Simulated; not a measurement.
Predict the output of the script below (the Python package of the program (0.2.0)).

`scpd3_prototypes.py`:
```python
import logging
import sys
import warnings

import dft as az
import numpy as np
import spglib

logging.basicConfig(stream=sys.stdout, format="%(levelname)s %(message)s")
log = logging.getLogger("dft_job")
log.setLevel(logging.INFO)


def cu3au(first, second, a):
    return (
        az.Lattice.cubic(a)
        .space_group(221)
        .atom(first, [0, 0, 0])
        .atom(second, [0, 0.5, 0.5])
    )


def fe3al(A, B, a):
    return (
        az.Lattice.fcc(a)
        .space_group(225)
        .atom(A, [0, 0, 0])
        .atom(B, [0.5, 0.5, 0.5])
        .atom(B, [0.25, 0.25, 0.25])
        .primitive()
    )


def reo3(first, second, a):
    return (
        az.Lattice.cubic(a)
        .space_group(221)
        .atom(first, [0, 0, 0])
        .atom(second, [0.5, 0, 0])
    )


def compute(name, crystal, relax=True):
    calc = (
        crystal.calculation()
        .functional("PBEsol")
        .basis(21 * az.Ha)
        .kpoints(spacing=0.14)
        .occupations("fermi_dirac", width=0.05)
        .stress()
        .band_table()
    )
    if relax:
        calc = calc.relax(force_tolerance=0.01, max_steps=40, cell=True)
    return calc.run()

def bulk_modulus(name, outcome, step=0.01):
    # B = -V dP/dV from the pressures of two uniformly scaled cells, atoms held at their fractions
    pressure = []
    for factor in (1 - step, 1.0, 1 + step):
        cell = az.Crystal(lattice=az.Lattice.of(outcome.lattice.cell_ang * factor ** (1 / 3)))
        for site in outcome.report["lattice"]["sites"]:
            cell = cell.atom(site["symbol"], site["position_frac"])
        pressure.append(np.trace(compute(name, cell, relax=False).report["stress_gpa"]) / 3)
    slope, bend = (pressure[0] - pressure[2]) / (2 * step), abs(pressure[0] + pressure[2] - 2 * pressure[1])
    # a jump of mesh or basis between the cells shows as a kink: no modulus then
    return float(slope) if bend < 12 * step**2 * abs(slope) + 0.15 and abs(pressure[1]) < 1.5 else float("nan")


def pressure_gpa(outcome):
    return float(np.trace(outcome.report["stress_gpa"]) / 3)


def volume_per_atom(outcome):
    return abs(np.linalg.det(outcome.lattice.cell_ang)) / len(outcome.lattice.sites)


def space_group(outcome):
    sites = outcome.report["lattice"]["sites"]
    kinds = sorted({site["symbol"] for site in sites})
    cell = (outcome.lattice.cell_ang, [site["position_frac"] for site in sites], [kinds.index(site["symbol"]) for site in sites])
    return spglib.get_spacegroup(cell, symprec=0.01)

warnings.simplefilter("ignore", az.DeckWarning)

phases = {}
phases["Cu3Au"] = cu3au("Sc", "Pd", 3.98)
phases["Fe3Al"] = fe3al("Sc", "Pd", 6.32)
phases["ReO3"] = reo3("Sc", "Pd", 4.35)

done = {name: compute(name, crystal) for name, crystal in phases.items()}

energy = {name: o.report["energy_sigma0_ev"] / len(o.lattice.sites) for name, o in done.items()}
lowest = min(energy.values())
rows = [(name, len(o.lattice.sites), 1000 * (energy[name] - lowest), pressure_gpa(o), volume_per_atom(o), space_group(o), bulk_modulus(name, o)) for name, o in done.items()]
rows.sort(key=lambda row: row[2])
log.info("     phase       atoms  dE (meV/atom)     P (GPa)  V (A^3/atom)  space group     B (GPa)")
for row in rows:
    log.info(f"{str(row[0]):>10}  {row[1]:10d}  {row[2]:13.1f}  {row[3]:10.2f}  {row[4]:12.3f}  {str(row[5]):>11}  {row[6]:10.0f}")
print("order:", " < ".join(row[0] for row in rows))
```

```console
$ python scpd3_prototypes.py
INFO      phase       atoms  dE (meV/atom)     P (GPa)  V (A^3/atom)  space group     B (GPa)
INFO      Cu3Au           4            0.0        0.02        15.315  Pm-3m (221)         168
INFO      Fe3Al           4          165.9       -0.01        15.688  Fm-3m (225)         160
INFO       ReO3           4         1765.2        0.02        26.734  Pm-3m (221)          49
order: Cu3Au < Fe3Al < ReO3
```

Spin is left out of this run. Pressure is positive in compression. The cells are built on prototypes, so most aren't the phase found in nature. Rows bear the name of their start, and a relaxation keeps or raises the symmetry. Differences under 10 to 15 meV an atom lie within the error of mesh and functional. Finished in 5.6 min on 1 thread of Arm Neoverse V2, on a shared host, peak memory 0.66 GiB.
